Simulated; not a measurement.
# Two states of NiO

```
Ni O
1.0
     4.24559    2.12279    2.12279
     2.12279    4.24559    2.12279
     2.12279    2.12279    4.24559
Ni O
2 2
Direct
  0.00000 0.00000 0.00000
  0.50000 0.50000 0.50000
  0.25000 0.25000 0.25000
  0.75000 0.75000 0.75000
```

The numbers come from plane-wave PAW DFT: PBE, with U_eff = 2.92 eV on Ni d (all-electron-ortho-atomic projectors), 420 eV, 7×7×7 Γ-centred k points, fermi-dirac occupations (width 0.1 eV). Nothing was relaxed.

State A: Ni1 up, Ni2 up (collinear spin). State B: Ni1 up, Ni2 down (collinear spin).

Compare the two self-consistent states.

State B is lower by 76.9 meV an atom at zero smearing.

| state | free energy (meV/atom) | largest moment in a small sphere (μB) | net moment (μB/cell) | gap on mesh (eV) | pressure (GPa) | largest force (eV/Å) |
| --- | --- | --- | --- | --- | --- | --- |
| A | 76.8 | 1.66 | 4.00 | 0.87 | 0.3 | 0.00 |
| B | 0.0 | 1.57 | 0.00 | 2.36 | -3.0 | 0.00 |

Origin: a known structure type with other elements, at an estimated volume, so it need not be a known compound. Caveats: gaps of Fe, Co and Ni magnets come out low on these datasets; an odd or shifted mesh can miss the band edges, so this level's true gap may be smaller.

Cost: of two timed runs behind this (inputs of 4 atoms), the shorter needed 32 s of wall time and the longer 38 s, on one thread (processor not recorded). The program was a development build.
